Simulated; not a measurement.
# Li: the change of pressure and energy less free atoms with volume scale

Results calculated with an electronic-structure code, not measured. Periodic Kohn-Sham DFT of a crystal at fixed atoms, scaled to volume_scale times the given cell; pressure positive in compression, energy less spherical unpolarised free atoms, largest_vzz the field gradient of largest size among the nuclei.

The cell before it is scaled or strained (space group Fm-3m, No. 225):
```
CELL_PARAMETERS angstrom
0.00000 2.16140 2.16140
2.16140 0.00000 2.16140
2.16140 2.16140 0.00000
ATOMIC_POSITIONS crystal
Li 0.00000 0.00000 0.00000
```

Settings of every row: method all-electron LAPW; functional PBE; relativity scalar; k mesh 17x17x17; filling fermi-dirac; smearing width 0.08 eV; basis error target 0.5 meV/atom; nucleus gaussian.

Atom start moment: 0 on all atoms.

Limits: the cell comes from a prototype or a list of computed structures and needn't be the stable phase.

| row | volume scale | V (Å³/atom) | pressure (GPa) | energy less free atoms (eV/atom) |
| --- | --- | --- | --- | --- |
| 1 | 0.95 | 19.185 | 0.812 | -1.9043 |
| 2 | 0.975 | 19.69 | 0.403 | -1.9062 |
| 3 | 1 | 20.195 | 0.036 | -1.9069 |
| 4 | 1.025 | 20.699 | ? | ? |
| 5 | 1.05 | 21.204 | -0.589 | -1.905 |

Question: what pressure and energy less free atoms should row 4 give?

Worked fit of pressure. Take u = (V_r/V)^(2/3) − 1 with V_r = 19.943 Å³ an atom, which is twice the finite (Eulerian) strain; such expansions in the strain, on which the Birch-Murnaghan equation of state is built, carry the rest volume and the bulk modulus. The shown rows have u = 0.02617, 0.00855, -0.00834, -0.04005. Least squares give pressure = 0.2142 + 21.739 × u + 42.04 × u² GPa; a straight line predicts inner rows, each left out in turn, worse (root mean square 0.029 against 0.00036 GPa). All shown rows lie on it to the printed digit. The pressure vanishes at u = -0.0100, or V = 20.25 Å³ an atom, and there the bulk modulus at fixed shape and fractions is B = −V dP/dV = (2/3)(1 + u) dP/du = 13.8 GPa. The withheld row has u = -0.0245, so the fit gives 0.2142 + 21.739 × (-0.0245) + 42.04 × (-0.0245)² = -0.293 GPa.

The calculation gave -0.293 GPa. The fit meets it to the printed digit.

Worked fit of energy less free atoms. Take u = (V_r/V)^(2/3) − 1 with V_r = 19.943 Å³ an atom, which is twice the finite (Eulerian) strain; such expansions in the strain, on which the Birch-Murnaghan equation of state is built, carry the rest volume and the bulk modulus. The shown rows have u = 0.02617, 0.00855, -0.00834, -0.04005. Least squares give energy less free atoms = −1.9067 + 0.0389 × u + 2.03 × u² eV/atom; a straight line predicts inner rows, each left out in turn, worse (root mean square 0.0014 against 4.1e-05 eV/atom). All shown rows lie on it to the printed digit. The withheld row has u = -0.0245, so the fit gives −1.9067 + 0.0389 × (-0.0245) + 2.03 × (-0.0245)² = -1.9064 eV/atom.

The calculation gave -1.9064 eV/atom. The fit meets it to the printed digit.

Cost: 5 timed runs behind this needed 2.2 to 3.3 s of wall time each (median 2.5 s), on one thread of AMD EPYC 7R43 (Zen 3). Launch command: `dft run input.yaml --threads 1 --pin off --max-ram 2048MiB --backend cpu --events-out ev --progress --plain --runs-dir out`. The hosts were shared with other jobs. The program was a development build.
